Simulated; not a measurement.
**(10,0) SiC nanotube: bands under strain**

Aim: is the (10,0) SiC nanotube a metal or a semiconductor?

Main program and level: unnamed code; DFT PBE, plane waves, PAW; relaxation of a wire's period, in the first sound run; inputs show where later runs differ.

This is a report of a sequence of runs, with most program output left out.

### Step 1. The starting structure

The cell holds 40 atoms: 20 Si and 20 C. Its edges and angles: a = 16.669 Å, b = 16.669 Å, c = 5.370 Å, α = 90.0°, β = 90.0°, γ = 90.0°. Vacuum lies along a and b. The structure's axis is c.

### Step 2. Relaxing the period

Band widths follow the bond lengths, so the wire is relaxed first. The atoms and the third cell vector are free; the box across stays fixed as vacuum. A Fermi-Dirac smearing is set since the result may be a metal. The pressure printed is a third of the stress's trace over the whole box, vacuum included; only the stress along the axis is relaxed.

Input file input.yaml:

```yaml
crystal:
  lattice:
    - [16.669, 0.0, 0.0]
    - [0.0, 16.669, 0.0]
    - [0.0, 0.0, 5.37]
  atoms:
    - { symbol: Si, position: [0.203971444, 0.499993618, 0.0] }
    - { symbol: Si, position: [0.260506648, 0.673991086, 0.0] }
    - { symbol: Si, position: [0.260506648, 0.32599615, 0.0] }
    - { symbol: Si, position: [0.408517735, 0.781527435, 0.0] }
    - { symbol: Si, position: [0.5914695, 0.781527435, 0.0] }
    - { symbol: Si, position: [0.5914695, 0.2184598, 0.0] }
    - { symbol: Si, position: [0.739480587, 0.673991086, 0.0] }
    - { symbol: Si, position: [0.739480587, 0.32599615, 0.0] }
[... 28 atom lines left out ...]
    - { symbol: C, position: [0.673991086, 0.260506648, 0.833333333] }
    - { symbol: C, position: [0.781527435, 0.5914695, 0.833333333] }
    - { symbol: C, position: [0.781527435, 0.408517735, 0.833333333] }
    - { symbol: Si, position: [0.408517735, 0.2184598, 0.0] }
kpoints:
  mp_grid: { grid: [1, 1, 15] }
scf:
  occupations: { method: fermi_dirac, width: 0.05 }
hamiltonian:
  xc: pbe
relax:
  cell: { fix: [a, b, alpha, beta, gamma] }
  max_steps: 45
  f_tol: 0.03
```

Started as:

```
$ dft run input.yaml --threads 4 --pin off --max-ram 16384MiB --backend cpu --events-out ev --progress --plain --runs-dir out
```

Elapsed: 3 min, on 4 threads of Arm Neoverse V1, shared host; peak memory 3.6 GiB; 12 min of CPU time.

Relaxation path:

```csv
step,energy less that of the first step (eV),largest force component (eV/Å),pressure (GPa),volume (Å³)
1,0.0000,0.5017,0.30,1492.08
2,-0.3846,0.1063,-0.08,1489.14
3,-0.4061,0.0156,0.00,1487.27
4*,-0.4041,0.0157,0.00,1487.27
```

Relaxation steps marked * repeat the geometry before them on a plane-wave basis chosen anew for their cell, so energy and pressure can jump there.

The run keeps the 8 symmetry operations that it works with, so distortions that break them were not tested.

```csv
cell as run,before,after,change
c (Å),5.370,5.353,-0.3 %
```

The atoms that moved most (Å, along periodic axes as changes of fractional coordinates times the final cell, across vacuum about the mean position):

```csv
atom,dx,dy,dz,length
C19,0.066,0.000,0.001,0.066
C34,0.000,0.066,0.001,0.066
C35,0.000,-0.066,0.001,0.066
C10,-0.066,0.000,0.001,0.066
C15,0.020,0.063,0.001,0.066
C38,0.063,0.020,0.001,0.066
C39,0.063,-0.020,0.001,0.066
C13,-0.020,0.063,0.001,0.066
```

The relaxed structure:

```cif
data_structure
_symmetry_space_group_name_H-M 'P 1'
_symmetry_Int_Tables_number 1
_cell_length_a 16.6690
_cell_length_b 16.6690
_cell_length_c 5.3527
_cell_angle_alpha 90.000
_cell_angle_beta 90.000
_cell_angle_gamma 90.000
_cell_volume 1487.27
loop_
_atom_site_label
_atom_site_type_symbol
_atom_site_fract_x
_atom_site_fract_y
_atom_site_fract_z
_atom_site_occupancy
Si1 Si 0.20499 0.50000 0.99982 1
Si2 Si 0.26134 0.67340 0.99982 1
Si3 Si 0.26134 0.32660 0.99982 1
Si4 Si 0.40884 0.78057 0.99982 1
Si5 Si 0.59116 0.78057 0.99982 1
Si6 Si 0.59116 0.21943 0.99982 1
Si7 Si 0.73866 0.67340 0.99982 1
Si8 Si 0.73866 0.32660 0.99982 1
Si9 Si 0.79501 0.50000 0.99982 1
C10 C 0.20003 0.50000 0.33351 1
C11 C 0.25732 0.67631 0.33351 1
C12 C 0.25732 0.32369 0.33351 1
C13 C 0.40730 0.78529 0.33351 1
C14 C 0.40730 0.21471 0.33351 1
C15 C 0.59270 0.78529 0.33351 1
C16 C 0.59270 0.21471 0.33351 1
C17 C 0.74268 0.67631 0.33351 1
C18 C 0.74268 0.32369 0.33351 1
C19 C 0.79997 0.50000 0.33351 1
Si20 Si 0.21943 0.59116 0.49982 1
Si21 Si 0.21943 0.40884 0.49982 1
Si22 Si 0.32660 0.73866 0.49982 1
Si23 Si 0.32660 0.26134 0.49982 1
Si24 Si 0.50000 0.79501 0.49982 1
Si25 Si 0.50000 0.20499 0.49982 1
Si26 Si 0.67340 0.73866 0.49982 1
Si27 Si 0.67340 0.26134 0.49982 1
Si28 Si 0.78057 0.59116 0.49982 1
Si29 Si 0.78057 0.40884 0.49982 1
C30 C 0.21471 0.59270 0.83351 1
C31 C 0.21471 0.40730 0.83351 1
C32 C 0.32369 0.74268 0.83351 1
C33 C 0.32369 0.25732 0.83351 1
C34 C 0.50000 0.79997 0.83351 1
C35 C 0.50000 0.20003 0.83351 1
C36 C 0.67631 0.74268 0.83351 1
C37 C 0.67631 0.25732 0.83351 1
C38 C 0.78529 0.59270 0.83351 1
C39 C 0.78529 0.40730 0.83351 1
Si40 Si 0.40884 0.21943 0.99982 1
```

This step gave:

```
cell length along the wire : 5.353 Å
```

The cell's length comes to 5.353 Å with spin left out.

### Step 3. Bands of the perfect wire

This step: DFT PBE, plane waves, PAW; bands of a perfect wire.

At the relaxed period the bands are computed along the axis; those that cross an energy going forward count the channels that a perfect wire would open there.

Input file input.yaml:

```yaml
crystal:
  lattice:
    - [16.669, 0.0, 0.0]
    - [0.0, 16.669, 0.0]
    - [0.0, 0.0, 5.3526804092]
  atoms:
    - { symbol: Si, position: [0.204993424, 0.5, 0.999819557] }
    - { symbol: Si, position: [0.261335921, 0.673398805, 0.999818523] }
    - { symbol: Si, position: [0.261335921, 0.326601195, 0.999818523] }
    - { symbol: Si, position: [0.408838401, 0.780568785, 0.999819951] }
    - { symbol: Si, position: [0.591161599, 0.780568785, 0.999819951] }
    - { symbol: Si, position: [0.591161599, 0.219431215, 0.999819951] }
    - { symbol: Si, position: [0.738664079, 0.673398805, 0.999818523] }
    - { symbol: Si, position: [0.738664079, 0.326601195, 0.999818523] }
[... 28 atom lines left out ...]
    - { symbol: C, position: [0.676314506, 0.257323082, 0.833514416] }
    - { symbol: C, position: [0.785288843, 0.592695431, 0.83351392] }
    - { symbol: C, position: [0.785288843, 0.407304569, 0.83351392] }
    - { symbol: Si, position: [0.408838401, 0.219431215, 0.999819951] }
kpoints:
  mp_grid: { grid: [1, 1, 15] }
  band_path: { path: ["Γ", Z], npoints: 90 }
scf:
  occupations: { method: fermi_dirac, width: 0.05 }
hamiltonian:
  xc: pbe
output:
  dos: { e_range: [-5, 4] }
  write_potential: true
  write_density: true
  volumetric_format: npy
```

Elapsed: 9 min, on 4 threads; peak memory 9.5 GiB; 36 min of CPU time.

This step gave:

```
band gap : 1.736 eV
```

The electronic bands at the labelled points (eV, zero at the Fermi level; v1 is the highest filled band, c1 the lowest empty one):

```csv
point,v4,v3,v2,v1,c1,c2,c3,c4
Γ,-0.96,-0.95,-0.90,-0.90,0.83,1.13,1.13,1.54
halfway,-1.52,-1.52,-1.21,-1.21,1.63,1.94,1.97,2.01
Z,-1.81,-1.81,-1.45,-1.45,1.85,1.85,2.27,2.27
```

The gap is 1.74 eV, with spin left out.

On this path the gap is direct, 1.74 eV, with the valence top at Γ and the conduction bottom at Γ.

### Step 4. At a strained period, period over the relaxed period 0.96, k-mesh 1×1×12

This step: DFT PBE, plane waves, PAW; relaxation at a fixed period.

The period is set to 0.96 times the relaxed one and the atoms relax within it: strain changes bond lengths and angles, which shifts the bands against each other. Against the first PBE run of this kind, the mesh along the wire has 12 points against 15.

The cell differs from the one that the last finished run ended in (c 5.353 → 5.139 Å).

Changes to input.yaml since step 3:

```diff
@@ -4,3 +4,3 @@
     - [0.0, 16.669, 0.0]
-    - [0.0, 0.0, 5.3526804092]
+    - [0.0, 0.0, 5.1385731929]
   atoms:
@@ -47,3 +47,3 @@
 kpoints:
-  mp_grid: { grid: [1, 1, 15] }
+  mp_grid: { grid: [1, 1, 12] }
   band_path: { path: ["Γ", Z], npoints: 90 }
@@ -53,6 +53,6 @@
   xc: pbe
+relax:
+  max_steps: 40
+  f_tol: 0.02
 output:
-  dos: { e_range: [-5, 4] }
-  write_potential: true
-  write_density: true
-  volumetric_format: npy
+  stress: true
```

The job ended after 9.7 min (4 threads; peak memory 9.3 GiB; 38 min of CPU time).

Step by step:

```csv
step,energy less that of the first step (eV),largest force component (eV/Å)
1,0.0000,0.9538
2,-0.3157,0.5794
3,-0.4567,0.0432
4,-0.4573,0.0130
```

Forces are held to the 8 operations that the run works with; a distortion that breaks them can't arise in this run.

The atoms that moved most (Å):

```csv
atom,dx,dy,dz,length
C34,0.000,0.079,0.017,0.081
C19,0.079,0.000,0.017,0.081
C35,0.000,-0.079,0.017,0.081
C10,-0.079,0.000,0.017,0.081
C15,0.024,0.075,0.017,0.081
C38,0.075,0.024,0.017,0.081
C13,-0.024,0.075,0.017,0.081
C39,0.075,-0.024,0.017,0.081
```

The relaxed structure:

```cif
data_structure
_symmetry_space_group_name_H-M 'P 1'
_symmetry_Int_Tables_number 1
_cell_length_a 16.6690
_cell_length_b 16.6690
_cell_length_c 5.1386
_cell_angle_alpha 90.000
_cell_angle_beta 90.000
_cell_angle_gamma 90.000
_cell_volume 1427.78
loop_
_atom_site_label
_atom_site_type_symbol
_atom_site_fract_x
_atom_site_fract_y
_atom_site_fract_z
_atom_site_occupancy
Si1 Si 0.20126 0.50000 0.99647 1
Si2 Si 0.25833 0.67558 0.99647 1
Si3 Si 0.25833 0.32442 0.99647 1
Si4 Si 0.40769 0.78412 0.99647 1
Si5 Si 0.59231 0.78412 0.99647 1
Si6 Si 0.59231 0.21588 0.99647 1
Si7 Si 0.74167 0.67558 0.99647 1
Si8 Si 0.74167 0.32442 0.99647 1
Si9 Si 0.79874 0.50000 0.99647 1
C10 C 0.19527 0.50000 0.33686 1
C11 C 0.25348 0.67910 0.33686 1
C12 C 0.25348 0.32090 0.33686 1
C13 C 0.40584 0.78981 0.33686 1
C14 C 0.40584 0.21019 0.33686 1
C15 C 0.59416 0.78981 0.33686 1
C16 C 0.59416 0.21019 0.33686 1
C17 C 0.74652 0.67910 0.33686 1
C18 C 0.74652 0.32090 0.33686 1
C19 C 0.80473 0.50000 0.33686 1
Si20 Si 0.21588 0.59231 0.49647 1
Si21 Si 0.21588 0.40769 0.49647 1
Si22 Si 0.32442 0.74167 0.49647 1
Si23 Si 0.32442 0.25833 0.49647 1
Si24 Si 0.50000 0.79874 0.49647 1
Si25 Si 0.50000 0.20126 0.49647 1
Si26 Si 0.67558 0.74167 0.49647 1
Si27 Si 0.67558 0.25833 0.49647 1
Si28 Si 0.78412 0.59231 0.49647 1
Si29 Si 0.78412 0.40769 0.49647 1
C30 C 0.21019 0.59416 0.83686 1
C31 C 0.21019 0.40584 0.83686 1
C32 C 0.32090 0.74652 0.83686 1
C33 C 0.32090 0.25348 0.83686 1
C34 C 0.50000 0.80473 0.83686 1
C35 C 0.50000 0.19527 0.83686 1
C36 C 0.67910 0.74652 0.83686 1
C37 C 0.67910 0.25348 0.83686 1
C38 C 0.78981 0.59416 0.83686 1
C39 C 0.78981 0.40584 0.83686 1
Si40 Si 0.40769 0.21588 0.99647 1
```

Numbers from this step:

```
band gap : 1.778 eV
```

The electronic bands at the labelled points (eV, zero at the Fermi level; v1 is the highest filled band, c1 the lowest empty one):

```csv
point,v4,v3,v2,v1,c1,c2,c3,c4
Γ,-1.09,-1.08,-0.91,-0.91,0.87,1.23,1.23,1.69
halfway,-1.55,-1.55,-1.32,-1.31,1.53,1.93,1.97,1.98
Z,-1.93,-1.93,-1.59,-1.59,1.81,1.81,2.23,2.23
```

The gap is 1.78 eV, against 1.74 eV under PBE at the relaxed period.

### Step 5. At a strained period, period over the relaxed period 0.98, k-mesh 1×1×12

The period is set to 0.98 times the relaxed one and the atoms relax within it: strain changes bond lengths and angles, which shifts the bands against each other. Against the first PBE run of this kind, the mesh along the wire has 12 points against 15.

The cell differs from the one that the last finished run ended in (c 5.139 → 5.246 Å).

Changes to input.yaml since step 4:

```diff
@@ -4,3 +4,3 @@
     - [0.0, 16.669, 0.0]
-    - [0.0, 0.0, 5.1385731929]
+    - [0.0, 0.0, 5.2456268011]
   atoms:
```

Run time: 9.7 min. Hardware: 4 threads; peak memory 9.5 GiB; 39 min of CPU time.

Relaxation path:

```csv
step,energy less that of the first step (eV),largest force component (eV/Å)
1,0.0000,0.3933
2,-0.0674,0.2394
3,-0.0938,0.0076
4,-0.0938,0.0076
```

Forces are held to the 8 operations that the run works with; a distortion that breaks them can't arise in this run.

The atoms that moved most (Å):

```csv
atom,dx,dy,dz,length
C10,-0.037,0.000,0.008,0.038
C35,0.000,-0.037,0.008,0.038
C34,0.000,0.037,0.008,0.038
C19,0.037,0.000,0.008,0.038
C38,0.035,0.011,0.008,0.038
C15,0.011,0.035,0.008,0.038
C39,0.035,-0.011,0.008,0.038
C13,-0.011,0.035,0.008,0.038
```

The relaxed structure:

```xyz
40
Lattice="16.6690 0.0000 0.0000 0.0000 16.6690 0.0000 0.0000 0.0000 5.2456" Properties=species:S:1:pos:R:3
Si    3.3857    8.3345    5.2366
Si    4.3310   11.2432    5.2366
Si    4.3310    5.4258    5.2366
Si    6.8053   13.0411    5.2366
Si    9.8637   13.0411    5.2366
Si    9.8637    3.6279    5.2366
Si   12.3380   11.2432    5.2366
Si   12.3380    5.4258    5.2366
Si   13.2833    8.3345    5.2366
C     3.2971    8.3345    1.7575
C     4.2593   11.2953    1.7575
C     4.2593    5.3737    1.7575
C     6.7779   13.1253    1.7575
C     6.7779    3.5437    1.7575
C     9.8911   13.1253    1.7575
C     9.8911    3.5437    1.7575
C    12.4097   11.2953    1.7575
C    12.4097    5.3737    1.7575
C    13.3719    8.3345    1.7575
Si    3.6279    9.8637    2.6138
Si    3.6279    6.8053    2.6138
Si    5.4258   12.3380    2.6138
Si    5.4258    4.3310    2.6138
Si    8.3345   13.2833    2.6138
Si    8.3345    3.3857    2.6138
Si   11.2432   12.3380    2.6138
Si   11.2432    4.3310    2.6138
Si   13.0411    9.8637    2.6138
Si   13.0411    6.8053    2.6138
C     3.5437    9.8911    4.3803
C     3.5437    6.7779    4.3803
C     5.3737   12.4097    4.3804
C     5.3737    4.2593    4.3804
C     8.3345   13.3719    4.3803
C     8.3345    3.2971    4.3803
C    11.2953   12.4097    4.3804
C    11.2953    4.2593    4.3804
C    13.1253    9.8911    4.3803
C    13.1253    6.7779    4.3803
Si    6.8053    3.6279    5.2366
```

The gap is 1.77 eV, against 1.74 eV under PBE at the relaxed period.

### Step 6. At a strained period, period over the relaxed period 1.02, k-mesh 1×1×11

The period is set to 1.02 times the relaxed one and the atoms relax within it: strain changes bond lengths and angles, which shifts the bands against each other. Against the first PBE run of this kind, the mesh along the wire has 11 points against 15.

The cell differs from the one that the last finished run ended in (c 5.246 → 5.460 Å).

Changes to input.yaml since step 5:

```diff
@@ -4,3 +4,3 @@
     - [0.0, 16.669, 0.0]
-    - [0.0, 0.0, 5.2456268011]
+    - [0.0, 0.0, 5.4597340174]
   atoms:
@@ -47,3 +47,3 @@
 kpoints:
-  mp_grid: { grid: [1, 1, 12] }
+  mp_grid: { grid: [1, 1, 11] }
   band_path: { path: ["Γ", Z], npoints: 90 }
```

It took 9.8 min on 4 threads; peak memory 9.8 GiB; 39 min of CPU time.

Relaxation path:

```csv
step,energy less that of the first step (eV),largest force component (eV/Å)
1,0.0000,0.2959
2,-0.0499,0.1789
3,-0.0656,0.0064
4,-0.0656,0.0063
```

The run keeps the 8 symmetry operations that it works with, so distortions that break them were not tested.

The atoms that moved most (Å):

```csv
atom,dx,dy,dz,length
C35,0.000,0.032,-0.007,0.033
C10,0.032,0.000,-0.007,0.033
C34,0.000,-0.032,-0.007,0.033
C19,-0.032,0.000,-0.007,0.033
C14,0.010,0.030,-0.007,0.033
C31,0.030,0.010,-0.007,0.033
C16,-0.010,0.030,-0.007,0.033
C30,0.030,-0.010,-0.007,0.033
```

Final coordinates:

```xyz
40
Lattice="16.6690 0.0000 0.0000 0.0000 16.6690 0.0000 0.0000 0.0000 5.4597" Properties=species:S:1:pos:R:3
Si    3.4425    8.3345    5.4661
Si    4.3766   11.2101    5.4661
Si    4.3766    5.4589    5.4661
Si    6.8228   12.9871    5.4661
Si    9.8462   12.9871    5.4661
Si    9.8462    3.6819    5.4661
Si   12.2924   11.2101    5.4661
Si   12.2924    5.4589    5.4661
Si   13.2265    8.3345    5.4661
C     3.3661    8.3345    1.8136
C     4.3150   11.2548    1.8136
C     4.3150    5.4142    1.8136
C     6.7992   13.0597    1.8136
C     6.7992    3.6093    1.8136
C     9.8698   13.0597    1.8136
C     9.8698    3.6093    1.8136
C    12.3540   11.2548    1.8136
C    12.3540    5.4142    1.8136
C    13.3029    8.3345    1.8136
Si    3.6819    9.8462    2.7362
Si    3.6819    6.8228    2.7362
Si    5.4589   12.2924    2.7362
Si    5.4589    4.3766    2.7362
Si    8.3345   13.2265    2.7362
Si    8.3345    3.4425    2.7362
Si   11.2101   12.2924    2.7362
Si   11.2101    4.3766    2.7362
Si   12.9871    9.8462    2.7362
Si   12.9871    6.8228    2.7362
C     3.6093    9.8698    4.5434
C     3.6093    6.7992    4.5434
C     5.4142   12.3540    4.5434
C     5.4142    4.3150    4.5434
C     8.3345   13.3029    4.5434
C     8.3345    3.3661    4.5434
C    11.2548   12.3540    4.5434
C    11.2548    4.3150    4.5434
C    13.0597    9.8698    4.5434
C    13.0597    6.7992    4.5434
Si    6.8228    3.6819    5.4661
```

(Part 1 of 2 ends here.)

[Logs are printed without paths, hosts, clocks, repeated set-up lines and the standing remarks that a program may print on its own settings, such as how far it seeks lower states.]

[Hosts, paths, dates, database ids (printed as entryN), source tags and the programs' standing remarks are cut or masked in the printed files.]
